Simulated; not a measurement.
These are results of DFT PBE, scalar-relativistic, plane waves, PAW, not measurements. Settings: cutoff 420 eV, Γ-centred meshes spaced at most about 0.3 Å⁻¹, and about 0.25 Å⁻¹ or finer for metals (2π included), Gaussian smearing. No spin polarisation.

These are static total energies at zero pressure.

Compare these two cells of ScTeI₄, each relaxed at this level.

A.

```xyz
6
Lattice="4.8841 -5.9102 0.0000 4.8841 5.9102 0.0000 0.0000 0.0000 4.6153" Properties=species:S:1:pos:R:3 pbc="T T T"
Sc    4.8841    0.0000    2.3077
Te    0.0000    0.0000    0.0000
I     6.8364    0.0000    0.0000
I     2.9318    0.0000    0.0000
I     4.8841   -2.7460    2.3077
I     4.8841    2.7460    2.3077
```

B.

```xyz
6
Lattice="6.8361 0.0000 0.0000 -3.4181 5.9203 0.0000 0.0000 0.0000 5.8753" Properties=species:S:1:pos:R:3 pbc="T T T"
Sc    0.0000    0.0000    2.9376
Te    0.0000    0.0000    0.0000
I     0.0000    3.9468    4.4124
I     0.0000    3.9468    1.4628
I     3.4181    1.9734    4.4124
I     3.4181    1.9734    1.4628
```

Question: Which form is favoured at zero pressure, and by what margin per atom?

Answer: A is lower, by 0.56 eV/atom. A has space group Cmmm (No. 65), 44.4 Å³/atom and no gap on its mesh; B has space group P6/mmm (No. 191), 39.6 Å³/atom and no gap. The shortest distance is 2.75 Å (Sc–I) in A and 2.93 Å (I–I) in B. B holds I–I chains (shortest 2.93 Å); in A the shortest I–I distance is 3.90 Å. In A, around Sc lie 2 I at 2.75 Å and 4 I at 3.02 Å; Te is surrounded by 2 I at 2.93 Å; around I on a site of symmetry 2mm lie 1 Te at 2.93 Å and 2 Sc at 3.02 Å; 1 more site not described. In B, Sc has 2 Te at 2.94 Å; around Te lie 2 Sc at 2.94 Å; I is surrounded by 2 I at 2.93–2.95 Å. Both come from invented guesses.

Weakly bound directions are ill-defined at this level, which has no dispersion term (Cmmm), and this can change margins and order among such cells. Spin–orbit coupling, which can matter for I and Te, is left out. In Cmmm, P6/mmm an odd number of electrons in the primitive cell allows no gap without spin; a larger cell or a magnetic state could open one. A magnetic state wasn't ruled out in cells without spin, among them Cmmm, P6/mmm. Cells relaxed within their symmetry can be saddle points.
